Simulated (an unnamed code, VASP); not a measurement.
Two plane-wave programs on CaS

```xyz
4
Lattice="3.8991 0.0000 0.0000 0.0000 3.8991 0.0000 0.0000 0.0000 5.5803" Properties=species:S:1:pos:R:3 pbc="T T T"
Ca    0.0000    0.0000    0.0000
Ca    1.9495    1.9495    2.7901
S     1.9495    1.9495    0.0000
S     0.0000    0.0000    2.7901
```

The cell comes from a database or a generator and needn't be the stable form of this composition.

Alike in both runs: functional LDA; k mesh 8 × 8 × 6; occupations gaussian, width 0.02 eV; no spin polarisation.

The unnamed code relaxed the structure, and its values are those at the end. VASP's run is a single point on that final structure, the one shown.

|  | VASP | unnamed code |
| --- | --- | --- |
| version | VASP 6.6.1 | unnamed code |
| potentials or method | VASP PAW LDA potentials, release 64 (Ca_sv, S) | scalar-relativistic, plane waves, PAW |
| plane-wave cutoff (eV) | 520 | 420 |
| valence electrons in the cell | 32 | 32 |

The unnamed code gave:

```
gap on the k mesh at the Fermi level (eV) : 1.92
least direct gap on the mesh (eV)         : 1.93
pressure (GPa)                            : 1.1
```

Problem. Estimate VASP's values.

Solution. gap on the k mesh at the Fermi level (eV): 1.91; least direct gap on the mesh (eV): 1.92; pressure (GPa): 1.4.

A k mesh can miss the band edges. A hybrid or GW would open this gap; LDA tends to underestimate it.

How long it took:

- unnamed code: 8 s of wall time on 4 threads of an Intel Xeon Platinum 8259CL (Skylake/Cascade Lake), started by `dft run input.yaml --threads 4 --pin off --max-ram 8192MiB --backend cpu --events-out ev --progress --plain --runs-dir out`.

Each run was timed once on a shared host, so it is rough. The unnamed code's time covers its whole relaxation, of 4 steps. The unnamed code was a development build. These times show the scale of the cost.
